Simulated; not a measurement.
# Relaxing RaPtSb (space group P-6m2, from a cell of BaSbPt)

Level of theory: DFT, PBE, scalar-relativistic, no spin polarisation; plane waves to 600 eV with PAW datasets, 8×8×8 k-mesh, Gaussian smearing of 0.05 eV. The datasets are the program's generated set soft_2.

The structure was built from a prototype; whether the compound forms in it isn't claimed.

The first cell:

```
CELL_PARAMETERS angstrom
4.87194 0.00000 0.00000
-2.43597 4.21922 0.00000
0.00000 0.00000 5.31819
ATOMIC_POSITIONS crystal
Ra 0.00000 0.00000 0.00000
Pt 0.33333 0.66667 0.50000
Sb 0.66667 0.33333 0.50000
```

The first steps of the search for zero pressure:

| run | level | k-mesh | kind | V (Å³/atom) | P (GPa) | gap on the mesh (eV) |
| --- | --- | --- | --- | --- | --- | --- |
| 1 | PBE | 4×4×4 | fixed cell | 36.44 | -5.8 | metal |
| 2 | PBE | 4×4×4 | shape and atoms relaxed, volume fixed | 36.44 | -5.2 | metal |

(1) At which volume does PBE reach zero pressure?

Answer:

(1) About 31.8 Å³/atom, about 13 % under the start.

The steps that followed:

| run | level | k-mesh | kind | V (Å³/atom) | P (GPa) | E − E(final) (meV/atom) | gap on the mesh (eV) |
| --- | --- | --- | --- | --- | --- | --- | --- |
| 3 | PBE | 4×4×4 | shape and atoms relaxed, volume fixed | 35.18 | -4.0 | – | metal |
| 4 | PBE | 4×4×4 | shape and atoms relaxed, volume fixed | 33.42 | -2.1 | – | metal |
| 5 | PBE | 4×4×4 | shape and atoms relaxed, volume fixed | 31.93 | 0.2 | – | metal |
| 6 | PBE | 8×8×8 | shape and atoms relaxed, volume fixed | 31.93 | -0.2 | 0.1 | metal |
| 7 | PBE | 8×8×8 | shape and atoms relaxed, volume fixed | 31.81 | 0.1 | 0.0 | metal |

The final structure (symmetry read at 0.01 Å). It takes space group P-6m2 (No. 187, hexagonal). The conventional cell has a = 4.624 Å, b = 4.624 Å, c = 5.152 Å, α = 90.00°, β = 90.00°, γ = 120.00°. Around Ra (site symmetry -6m2) lie 6 Pt at 3.71 Å and 6 Sb at 3.71 Å. Pt (site symmetry -6m2) is surrounded by 3 Sb at 2.67 Å. Sb (site symmetry -6m2) has 3 Pt at 2.67 Å as nearest neighbours. (Neighbours are counted to 15 % beyond the shortest distance.)

| atom | site | symmetry | x | y | z |
| --- | --- | --- | --- | --- | --- |
| Ra | 1a | -6m2 | 0.0000 | 0.0000 | 0.0000 |
| Pt | 1d | -6m2 | 0.3333 | 0.6667 | 0.5000 |
| Sb | 1f | -6m2 | 0.6667 | 0.3333 | 0.5000 |

- At the final geometry the gap, band path included, is zero (metallic).
- The equation of state gives B0 = 54 GPa and B0′ = 4.3.
- Against the elements' standard states, run alike and uncorrected, the formation energy is -0.84 eV/atom.
- The runs in the table took roughly 6 core-minutes.

**Why it comes out so.**

With 53 valence electrons in the calculation's cell and no magnetic order, the bands, two electrons each, can't all be full or empty: band theory demands a metal. (Only strong correlation, outside this picture, could make a Mott insulator of it.)

No spin–orbit coupling, a notable omission for heavy elements. Spin polarisation wasn't tried.
